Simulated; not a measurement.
# LuH2 (fluorite): equation of state

One table from this session's results is given with a row withheld; the runs are named, their logs left out.

Method: DFT r²SCAN, scalar-relativistic, plane waves, PAW.

4 further runs of the same task are left out: 2 that didn't finish, 2 set aside as unsound or not needed. Runs told in other sessions of the task aren't counted.

## The starting structure

Symmetry: Fm-3m, No. 225, cubic system. Conventional cell: a = 4.993 Å, b = 4.993 Å, c = 4.993 Å, α = 90.00°, β = 90.00°, γ = 90.00°. Lu (site symmetry m-3m) is surrounded by 8 H at 2.16 Å. Around H (site symmetry -43m) lie 4 Lu at 2.16 Å.

Structure file:

```
CELL_PARAMETERS angstrom
0.00000 2.49626 2.49626
2.49626 0.00000 2.49626
2.49626 2.49626 0.00000
ATOMIC_POSITIONS crystal
Lu 0.00000 0.00000 0.00000
H 0.25000 0.25000 0.25000
H 0.75000 0.75000 0.75000
```

This cell comes from an earlier session at r²SCAN: 10.370 Å³/atom at 0.00 GPa, on a 12×12×12 mesh.

Volume factors to run: 0.980, 1.020, 0.960, 1.040, 1.070.

The first run:

Contents of input.yaml:

```yaml
crystal:
  lattice:
    - [0.0, 2.4795054545, 2.4795054545]
    - [2.4795054545, 0.0, 2.4795054545]
    - [2.4795054545, 2.4795054545, 0.0]
  atoms:
    - { symbol: Lu, position: [0.0, 0.0, 0.0] }
    - { symbol: H, position: [0.25, 0.25, 0.25] }
    - { symbol: H, position: [0.75, 0.75, 0.75] }
basis:
  ecutwfc: 500
  ecutrho_ratio: 4
kpoints:
  mp_grid: { grid: [12, 12, 12] }
hamiltonian:
  xc: r2scan
scf:
  occupations: { method: gaussian, width: 0.05 }
output:
  forces: true
  stress: true
  eigenvalues: true
```

The run is started by

```console
$ dft run input.yaml --threads 4 --pin off --max-ram 7168MiB --backend cpu --events-out ev --progress --plain --runs-dir out
```

Steps of the session up to this table: Volume × 0.980; Scaling the volume by 1.020; Volume × 0.960; Scaling the volume by 1.040; Volume × 1.070.

One of the session's tables, all rows but one given; the rest of the session is left out.

It belongs to the step «Energy and pressure against volume». 

```
volume (Å³/atom)  energy (meV/atom)  pressure (GPa)
           9.955               5.37            4.28
          10.163               1.30            2.04
          10.370               0.00            0.00
          10.577                  ?               ?
          10.785               4.74           -3.54
          11.096              13.86           -5.79
```

**Question.** Estimate the row for volume (Å³/atom) = 10.577.

Worked estimate for «energy (meV/atom)». A straight line through the neighbours (10.370, 0.00) and (10.785, 4.74) gives 0.00 + (4.74 − 0.00) × (10.577 − 10.370) / (10.785 − 10.370) = 2.36; a parabola fitted to 4 rows on both sides gives 1.26.

The run gave: energy (meV/atom): 1.23; pressure (GPa): -1.86. In «energy (meV/atom)» the line misses by +1.13 and the parabola by +0.03.

Run times: 6 of the runs behind this (r2SCAN single point; inputs of 3 atoms) took 1.7 to 8.9 s of wall time each (median 1.9 s), on 4 threads of Arm Neoverse V2. The hosts were shared, and the program was a development build.
